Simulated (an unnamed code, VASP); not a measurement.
# Mn in VASP and in the unnamed code

```xyz
1
Lattice="-1.3633 1.3633 1.3633 1.3633 -1.3633 1.3633 1.3633 1.3633 -1.3633" Properties=species:S:1:pos:R:3 pbc="T T T"
Mn    0.0000    0.0000    0.0000
```

Alike in both runs: functional LDA; k mesh 15 × 15 × 15; occupations fermi-dirac, width 0.1 eV; no spin polarisation.

The unnamed code relaxed the structure, and its values are those at the end. VASP's run is a single point on that final structure, the one shown.

|  | VASP | unnamed code |
| --- | --- | --- |
| version | VASP 6.6.1 | unnamed code |
| potentials or method | VASP PAW LDA potentials, release 64 (Mn_pv) | plane waves (420 eV) with PAW, scalar-relativistic |
| plane-wave cutoff (eV) | 520 | 420 |
| valence electrons in the cell | 13 | 15 |

```tsv
	VASP	unnamed code	unnamed code less VASP
pressure (GPa)	0.4	0.0	-0.42
```

The two sets of potentials don't hold the same shells in valence. The unnamed code warned: «pseudo_functional_mismatch».

Caveats: the run has no spin polarisation. Spin polarisation is off, so any magnetic state and its effect on volume and gap are missing.
